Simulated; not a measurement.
An input (plane waves, PAW) for SrIr2 (MgCu2-type structure) that has something wrong with it:

```yaml
crystal:
  lattice:
    - [0.0, 3.8467872823, 3.8467872823]
    - [3.8467872823, 0.0, 3.8467872823]
    - [3.8467872823, 3.8467872823, 0.0]
  atoms:
    - { symbol: Sr, position: [0.75, 0.75, 0.75] }
    - { symbol: Sr, position: [0.5, 0.5, 0.5] }
    - { symbol: Ir, position: [0.125, 0.125, 0.125] }
    - { symbol: Ir, position: [0.625, 0.125, 0.125] }
    - { symbol: Ir, position: [0.125, 0.625, 0.125] }
    - { symbol: Ir, position: [0.125, 0.125, 0.625] }
basis:
  ecutwfc: 500
  ecutrho_ratio: 4
kpoints:
  mp_grid: { grid: [6, 6, 6] }
hamiltonian:
  xc: r2scan
scf:
  max_iter: 60
output:
  forces: true
  stress: true
```

Launched as:
```sh
dft run input.yaml --threads 4 --pin off --max-ram 7168MiB --backend cpu --events-out ev --progress --plain --runs-dir out
```

Question: What is wrong with it?

Answer: No occupation method. Against the sound input: scf.occupations: {"method": "gaussian", "width": 0.05} → null (the cap on iterations is only a precaution).

What the program printed:

```
Error: YAML parse error: `scf.occupations.method` is required: fixed only where the cell keeps a band gap throughout the run, explicit beside scf.occupations.values (under evaluate: without them), else a smearing such as fermi_dirac (scf.occupations.width is optional; its entry in the input reference gives the default)
```

The input was refused before any iteration. Cost: 0.02 s on 4 threads of Intel(R) Xeon(R) Platinum 8488C (Sapphire Rapids) (shared host), peak memory 0.03 GiB. The run before the change (r²SCAN, 500 eV, 6×6×6 mesh) gave:

```tsv
run	P (GPa)	gap on the mesh (eV)	cell moment (μB)	largest force component (eV/Å)
sound	0.1	metal	–	0.000
```

The compound is reported in the structure type of the start.
